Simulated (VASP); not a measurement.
The system is LuN.

```
CELL_PARAMETERS angstrom
0.00000 2.37000 2.37000
2.37000 0.00000 2.37000
2.37000 2.37000 0.00000
ATOMIC_POSITIONS crystal
Lu 0.00000 0.00000 0.00000
N 0.50000 0.50000 0.50000
```

The cell was built by a generator and needn't be a form met in nature.

| Property | Result |
| --- | --- |
| Program | VASP 6.6.1 |
| Task | relaxation of cell and atoms |
| Functional | LDA |
| Potentials or basis | VASP PAW PBE potentials, release 64 (Lu, N) |
| Cutoff | 600 eV |
| k mesh | 10 × 10 × 10 |
| Occupations | gaussian, width 0.02 eV |
| Spin | no spin polarisation |

At the start: pressure -8.3 GPa; volume 13.31 Å³/atom.

Problem. Where does the relaxation end?

Solution. Over 3 steps the energy falls by 15.9 meV/atom and the volume is 12.72 Å³/atom (-4.5 %); space group Fm-3m (No. 225, to 0.05 Å).

Step by step:
```csv
step,energy change (eV),largest force (eV/Å),pressure (GPa),volume (Å³)
1,0.0000,0.0000,-8.32,26.62
2,0.0184,0.0000,12.57,24.05
3,-0.0318,0.0000,0.04,25.43
```

Final structure:
```
Lu N
1.0
     0.00000    2.33412    2.33412
     2.33412    0.00000    2.33412
     2.33412    2.33412    0.00000
Lu N
1 1
Direct
  0.00000 0.00000 0.00000
  0.50000 0.50000 0.50000
```

Caveat: the PAW data sets were made with another functional, which shifts forces and pressure a little.

Cost: the LDA cell relaxation behind this (2 atoms in its input) took 2.1 min of wall time on one MPI rank of Intel Xeon Platinum 8259CL (Skylake/Cascade Lake). Command: `mpirun -np 1 vasp_std > vasp.out`. The host was shared, so the time is rough.
